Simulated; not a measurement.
LaSe and LaAs: one element swapped

```
Se La
1.0
     0.00000    3.04236    3.04236
     3.04236    0.00000    3.04236
     3.04236    3.04236    0.00000
Se La
1 1
Cartesian
  3.0424 3.0424 3.0424
  0.0000 0.0000 0.0000
```

Computed with plane-wave PAW DFT: PBEsol, 420 eV cutoff, 10×10×10 Γ-centred mesh, fermi-dirac occupations of width 0.097 eV. Spin: none. Single points at fixed atoms.

Now every Se is replaced by As on the same fractional sites, and the cell goes from 28.16 to 27.43 Å³ an atom (a = 4.265 Å, b = 4.265 Å, c = 4.265 Å, α = 60.00°, β = 60.00°, γ = 60.00°; 10×10×10 Γ-centred mesh, fermi-dirac occupations of width 0.100 eV).

Problem. What changes?

Solution. The runs give:

```tsv
quantity	LaSe	LaAs
pressure (GPa)	-2.2	3.0
formation energy (eV/atom)	-2.020	-1.527
```

Mean Bader charges in e: Se -1.44 becomes As -1.49; La +1.44 → +1.49. As is less electronegative than Se (Pauling 2.18 against 2.55), and the charges barely move, though the count of outer electrons changes by -1 a site. Neither shows a clear gap on its mesh. At these unrelaxed cells the formation energy of LaSe is the lower, by 0.49 eV an atom.

Origins: LaSe, a known structure type with other elements put in, at an estimated volume; LaAs, a known structure type with other elements put in, at an estimated volume. An invented cell need not be a known compound.

Caveats: atoms and cells are not relaxed; pressure is positive in compression; a dash marks a value that doesn't apply or isn't given.

Run times: of two timed runs behind this (inputs of 2 atoms), the shorter needed 14 s of wall time and the longer 18 s, on one thread (processor not recorded). The program was a development build.
